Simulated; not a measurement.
# In₄AsN₃ (ordering on wurtzite): the band gap by level of theory

All numbers come from an electronic-structure code. No magnetic order and no zero-point or thermal motion; the cell was built from a prototype and may be hypothetical.

Structure: an ordered 8-atom cell of In₄AsN₃ on the wurtzite lattice (Pm), at its r2SCAN minimum. Around N lie 4 In at 2.19–2.27 Å; around N lie 4 In at 2.16–2.25 Å; around N lie 4 In at 2.13–2.22 Å; around As lie 4 In at 2.51–2.58 Å; around In lie 3 N at 2.19 Å and 1 As at 2.54 Å; around In lie 2 N at 2.13–2.16 Å and 2 As at 2.51 Å; around In lie 4 N at 2.22–2.25 Å; around In lie 3 N at 2.23–2.27 Å and 1 As at 2.58 Å.

Space group Pm (No. 6). a = 6.073 Å, b = 3.694 Å, c = 6.515 Å, α = 90.00°, β = 90.70°, γ = 90.00°
```csv
atom,site,symmetry,x,y,z
N,1a,m,0.9926,0.0000,0.6785
N,1b,m,0.9997,0.5000,0.1514
N,1b,m,0.4946,0.5000,0.8294
As,1a,m,0.5116,0.0000,0.3454
In,1a,m,0.3530,0.0000,0.7038
In,1b,m,0.3538,0.5000,0.1273
In,1b,m,0.8595,0.5000,0.8308
In,1a,m,0.9353,0.0000,0.3334
```

On this one geometry the levels give:
```tsv
level	k mesh	gap (eV)	kind	edges	least direct gap (eV)
PBE	4×8×4	none (overlap 0.32)	–	–	–
PBE+SOC	4×8×4	none (overlap 0.32)	–	–	–
r2SCAN	4×8×4	none (overlap 0.29)	–	–	–
HSE06	4×4×2	none (overlap 0.19)	–	–	–
```
All runs use a smearing of 0.02 eV.
Wave cutoffs: 420 eV, 500 eV (r2SCAN).
Points off the special ones are mesh points or PBE's searched band edges, reused at the other levels.

With HSE06 the bands overlap by 0.19 eV (counted from 1, band 41 peaks at Y₂–Γ (0.50 of the way from Y₂) and band 42 bottoms out at Γ–Z (0.20 of the way from Γ)): no gap. (A hybrid can keep a metallic filling that it started from; no other start was tried.) PBE+SOC gives no gap: the lowest nominally empty band dips 0.32 eV below the top of the last filled one (its bottom at Γ–Z (0.20 of the way from Γ), the top at Y₂–Γ (0.40 of the way from Y₂)), so the cell is a metal or semimetal at this level.

No level opens a gap.

Only the levels marked +SOC include spin-orbit coupling.

The meshes of the hybrids are coarse, so their gaps aren't converged to the digits shown.

Timing: 6 timed runs behind this (inputs of 8 atoms) took 21 s to 2.3 min of wall time each (median 88 s), on 4 threads of Arm Neoverse V2. For example: PBE band structure, 21 s; r2SCAN single point, 28 s; PBE relaxation, 83 s; r2SCAN relaxation, 98 s; HSE06 single point, 2.3 min. Launch command: `dft run input.yaml --threads 4 --pin off --max-ram 6451MiB --backend cpu --events-out ev --progress --plain --runs-dir out`. The times give a sense of scale, and aren't a controlled comparison. The hosts were shared with other jobs. The program was a development build.
